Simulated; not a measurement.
## Structure search: one CaGa₄ candidate

The calculation used DFT PBE, scalar-relativistic, plane waves, PAW. Cutoff 420 eV, Gaussian smearing, Γ-centred meshes. Cell and atoms relax first on a coarse mesh and then on a finer one. In between, the cell is made exact in the group found at 0.06 Å. In metals the finer mesh still leaves noise of several meV/atom or more. The steps can't lower the symmetry of their start. No spin polarisation.

The cell of CaGa₄ is invented: random cell by space group and Wyckoff sites (P6/mmm, No. 191). Its size is a rough estimate.

```cif
data_structure
_symmetry_space_group_name_H-M 'P6/mmm'
_symmetry_Int_Tables_number 191
_cell_length_a 4.8577
_cell_length_b 4.8577
_cell_length_c 5.6222
_cell_angle_alpha 90.000
_cell_angle_beta 90.000
_cell_angle_gamma 120.000
_cell_volume 114.89
loop_
_atom_site_label
_atom_site_type_symbol
_atom_site_symmetry_multiplicity
_atom_site_Wyckoff_symbol
_atom_site_fract_x
_atom_site_fract_y
_atom_site_fract_z
_atom_site_occupancy
Ca1 Ca 1 b 0.00000 0.00000 0.50000 1
Ga1 Ga 4 h 0.33333 0.66667 0.81027 1
```

Energies over the elements count from the elements' standard structures at the same level, with no fitted energy shifts.

Question: What does it relax into?

Answer: The symmetry stays P6/mmm (No. 191). The volume per atom shrinks by 1.6 %, from 23.0 to 22.6 Å³. The shortest distance goes from 2.13 Å (Ga–Ga) to 2.54 Å (Ga–Ga). The ratio c/a of the conventional cell changes by a factor of 1.32. The energy falls by about 0.42 eV/atom (the start's value is from the coarse mesh). Conventional cell: a = 4.401 Å, c = 6.744 Å. Ca has 12 Ga at 3.23 Å; around Ga lie 3 Ga at 2.54 Å, 1 Ga at 2.74 Å and 3 Ca at 3.23 Å.

```cif
data_structure
_symmetry_space_group_name_H-M 'P6/mmm'
_symmetry_Int_Tables_number 191
_cell_length_a 4.4007
_cell_length_b 4.4007
_cell_length_c 6.7444
_cell_angle_alpha 90.000
_cell_angle_beta 90.000
_cell_angle_gamma 120.000
_cell_volume 113.11
loop_
_atom_site_label
_atom_site_type_symbol
_atom_site_symmetry_multiplicity
_atom_site_Wyckoff_symbol
_atom_site_fract_x
_atom_site_fract_y
_atom_site_fract_z
_atom_site_occupancy
Ca1 Ca 1 b 0.00000 0.00000 0.50000 1
Ga1 Ga 4 h 0.33333 0.66667 0.79679 1
```

Question: Give its energy and gap.

Answer: The formation energy is −0.27 eV/atom. The gap on the 12×12×6 mesh of the 5-atom cell is 0 eV (a metal).

A negative formation energy is needed for stability but isn't enough: competing phases decide.

The last run used Gaussian smearing of 0.10 eV. A structure relaxed within its symmetry needn't be a true minimum. In all, the 3 runs took 3.1 min on 1 thread of Arm Neoverse V1, with other jobs on the host.
